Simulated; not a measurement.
# What a change of settings does to a run on NbN

The structure comes from a relaxation in the same program, started in the zincblende type, and has space group F-43m. Whether it is a known phase or the ground state wasn't checked.

First run: DFT, PBE, all-electron PAW with datasets made for the crystal, scalar-relativistic.

Command: `dft run input.yaml --threads 1 --pin off --max-ram 2048MiB --backend cpu --events-out ev --progress --plain --runs-dir out` The run took about 21 s on 1 thread of a shared machine.

```yaml
crystal:
  lattice:
    - [0.0, 2.3821497563, 2.3821497563]
    - [2.3821497563, 0.0, 2.3821497563]
    - [2.3821497563, 2.3821497563, 0.0]
  atoms:
    - { symbol: Nb, position: [0.0, 0.0, 0.0] }
    - { symbol: "N", position: [0.25, 0.25, 0.25] }
kpoints:
  mp_grid: { grid: [15, 15, 15] }
  band_path:
    path:
      - [0.0, 0.0, 0.0]
      - [-0.5, -0.5, 0.0]
      - [-0.375, -0.375, 0.25]
      - [-0.375, 0.0, 0.375]
      - [0.0, 0.0, 0.0]
      - [0.0, 0.0, 0.5]
      - [-0.5, -0.25, 0.25]
      - [-0.5, -0.5, 0.0]
    npoints: 8
scf:
  occupations: { method: fermi_dirac, width: 0.05 }
hamiltonian:
  xc: pbe
  pseudopotentials: { kind: all_electron, datasets: crystal }
output:
  forces: true
  stress: true
  eigenvalues: true
  efg: { contact_densities: true }
```

Result: converged; pressure 0.02 GPa; no gap on the k mesh; 8 SCF iterations.

The input is then changed:

```diff
@@ -21,5 +21,5 @@
     npoints: 8
 scf:
-  occupations: { method: fermi_dirac, width: 0.05 }
+  occupations: { method: tetrahedron_uncorrected }
 hamiltonian:
   xc: pbe
```

Predict the outcome of the changed run.

It converged; energy at zero smearing +5.3 meV/atom from the first run; pressure 0.05 GPa; no gap on the k mesh; 8 SCF iterations.
